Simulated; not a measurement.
Method: PBE, no spin polarisation; PAW, plane waves to 420 eV, 5×4×4 (shifted by 0.5, 0, 0.5 steps) mesh, fermi-dirac occupations (width 0.1 eV), atoms fixed.

Computed maps in the lattice plane spanned by a (left to right, 5.33 Å, 16 points from zero) and b (bottom to top, 5.60 Å, 17 points from zero), 118° apart, at height 0.028 along c. The fields are smooth PAW ones with compensation charges, not the true ones near nuclei.

Valence density. Digits on a logarithmic scale: 0 up to 0.03 e/Å³, each further digit a factor of 1.6, 9 from 1.3 e/Å³ up:
```
5544454444557876
5445776444689997
5458997545899997
5579997556999996
4589985457999975
4588754456999654
4566544455666544
4444445555554444
4445555554444444
5456787654444565
5568999754446786
5689999754457986
5799999644468875
5799996443467755
5799965433455555
5666654333444555
5555444333445665
```

ELF. Ten even steps from '0' (0.07) to '9' (0.98):
```
2431000013311100
2300231013113520
2104663011159831
2037772021399721
1057740121377212
0045400210121123
0000003420001343
0001233342223421
0133211134332100
0242110023310000
0321452013100341
1216993122004651
2139982121015520
2138721220013201
2012212320000013
3101122221001234
3322210012332212
```

Q: The cell is Sc₂Co. Which atoms lie within 0.2 Å of this plane, and where (fractions of a and b)?

A: Co at (0.25, 0.25), Co at (0.73, 0.76). The whole cell:
```xyz
6
Lattice="-3.3228 3.1904 2.6898 3.3724 -3.3633 2.9423 3.2471 3.2875 -2.8861" Properties=species:S:1:pos:R:3 pbc="T T T"
Co    0.1115    0.0395    1.3154
Co    3.3807    3.0521    1.3368
Sc    1.0330    4.5210    0.0146
Sc    2.1381    1.1322   -0.1298
Sc    2.2473   -1.2558    2.7755
Sc    1.0299    2.0389    2.8800
```

Origin: a strained cell with displaced atoms, so it need not be a known compound. Caveats: no spin polarisation, so a magnetic state may lie lower; the k mesh is coarse if the cell is a metal.

The run behind this (6 atoms in its input) took 29 s (wall time) on 2 threads (processor not recorded). The program was a development build.
